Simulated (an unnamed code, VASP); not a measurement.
**Fe in VASP and in the unnamed code**

```xyz
1
Lattice="-1.3808 1.3808 1.3808 1.3808 -1.3808 1.3808 1.3808 1.3808 -1.3808" Properties=species:S:1:pos:R:3 pbc="T T T"
Fe    0.0000    0.0000    0.0000
```

Alike in both runs: task single point; functional PBE; k mesh 16 × 16 × 16; occupations fermi-dirac, width 0.1 eV; no spin polarisation.

|  | VASP | unnamed code |
| --- | --- | --- |
| version | VASP 6.6.1 | unnamed code |
| potentials or method | VASP PAW PBE potentials, release 64 (Fe) | plane waves (800 eV) with PAW, scalar-relativistic |
| plane-wave cutoff (eV) | 520 | 800 |
| valence electrons in the cell | 8 | 16 |

```tsv
	VASP	unnamed code	unnamed code less VASP
pressure (GPa)	-0.4	0.1	+0.49
```

The two sets of potentials don't hold the same shells in valence.

Caveats: the run has no spin polarisation. Spin polarisation is off, so any magnetic state and its effect on volume and gap are missing.

How long it took:

- unnamed code: 4.6 s of wall time on 1 thread of an Intel Xeon Platinum 8259CL (Skylake/Cascade Lake), started by `dft run input.yaml --threads 1 --pin off --max-ram 3584MiB --backend cpu --events-out ev --progress --plain --runs-dir out`.

Each run was timed once on a host shared with other jobs, which can slow it. A run may also have computed things that aren't shown. The unnamed code was a development build.
